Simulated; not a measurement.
## What relativity does to TaSe2

```xyz
3
Lattice="1.7356 1.0020 7.0990 -1.7356 1.0020 7.0990 0.0000 -2.0041 7.0990" Properties=species:S:1:pos:R:3 pbc="T T T"
Ta    0.0000    0.0000   21.2949
Se    0.0000    0.0000   15.8715
Se    0.0000    0.0000   12.5194
```

The cell comes from a relaxation on PAW files under the same functional, begun from a database entry that needn't be the ground state.

All-electron LAPW under PBE, with a Γ-centred 12×12×12 k mesh, Fermi–Dirac smearing of 0.05 eV, spin-polarised from start moments Ta1 1 μB. The basis error target is 0.5 meV/atom. The same cell is solved at each level of relativity (Schrödinger's equation, the scalar-relativistic one), and each level may then relax the cell.

The elements are taken as Se trigonal Se, Ta bcc, each relaxed on PAW files under the same functional and computed by the same method as the compound; zero-point and thermal terms are left out. PBE lacks dispersion, which leaves layered or molecular solids underbound, be they references or the compound itself. Formation energies keep the scalar-relativistic cells of compound and elements, so at the other levels neither side is at rest.

The start moments died away, and the runs ended non-magnetic.

Spin–orbit coupling wasn't run.

```tsv
level	P at the cell (GPa)	gap (eV)	ΔE(formation) at the fixed cells (eV/atom)
scalar-relativistic	0.07	0.00	-0.819
non-relativistic	?	0.00	?
```

(1) What belongs in the row "non-relativistic", column "P at the cell (GPa)"?

(2) Fill in "ΔE(formation) at the fixed cells (eV/atom)" for the row "non-relativistic".

(3) How do the Löwdin populations move when relativity is switched off?

Results:

(1) 3.17.

(2) -0.911.

(3) Ta 6s 0.62 → 0.54, Ta 5d 3.90 → 4.06 electrons an atom. The projections hold only the shells that the free atoms fill, so charge of other character is partly counted to these shells and partly left out.

Run times: of two timed runs behind this (inputs of 3 atoms), the shorter took 13 min of wall time and the longer 14 min, on one thread of Intel Xeon Platinum 8488C (Sapphire Rapids). Launch command: `dft run input.yaml --threads 1 --pin off --max-ram 3072MiB --backend cpu --events-out ev --progress --plain --runs-dir out`. The hosts were shared, and the program was a development build.
